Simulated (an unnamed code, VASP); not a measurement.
Two plane-wave programs on SrTe

```
CELL_PARAMETERS angstrom
5.75245 0.00000 0.00000
-2.87622 4.98177 0.00000
0.00000 0.00000 6.62355
ATOMIC_POSITIONS crystal
Sr 0.33333 0.66667 0.25000
Sr 0.66667 0.33333 0.75000
Te 0.66667 0.33333 0.25000
Te 0.33333 0.66667 0.75000
```

Change from the starting cell: epitaxial_xy strain +1.3%.

Alike in both runs: task single point; functional PBE; k mesh 6 × 6 × 4; occupations fermi-dirac, width 0.02 eV; no spin polarisation.

|  | VASP | unnamed code |
| --- | --- | --- |
| version | VASP 6.6.1 | unnamed code |
| potentials or method | VASP PAW PBE potentials, release 64 (Sr_sv, Te) | plane waves, PAW |
| plane-wave cutoff (eV) | 520 | 420 |
| valence electrons in the cell | 32 | 52 |

```csv
,VASP,unnamed code,unnamed code less VASP
gap on the k mesh at the Fermi level (eV),2.18,2.20,+0.023
pressure (GPa),-0.3,-0.3,-0.07
largest component of the traceless stress (GPa),0.48,0.46,-0.020
```

With one functional, cell and mesh, what is left measures potentials, basis and numerics. The two sets of potentials don't hold the same shells in valence.

Caveats: spin-orbit coupling is left out, which moves the levels of the heavy elements. A k mesh can miss the band edges.

Run times:

|  | VASP | unnamed code |
| --- | --- | --- |
| wall time | not given | 10 s |
| run on | 1 core | 4 threads |
| processor | AMD EPYC 7R43 (Zen 3) | not recorded |
| launch command | `mpirun -np 1 vasp_std > vasp.out` | `dft run input.yaml --threads 4 --pin off --max-ram 3686MiB --backend cpu --events-out ev --progress --plain --runs-dir out` |

Each run was timed once on a shared host, so it is rough. A time includes anything else that the run computed. The unnamed code was a development build.
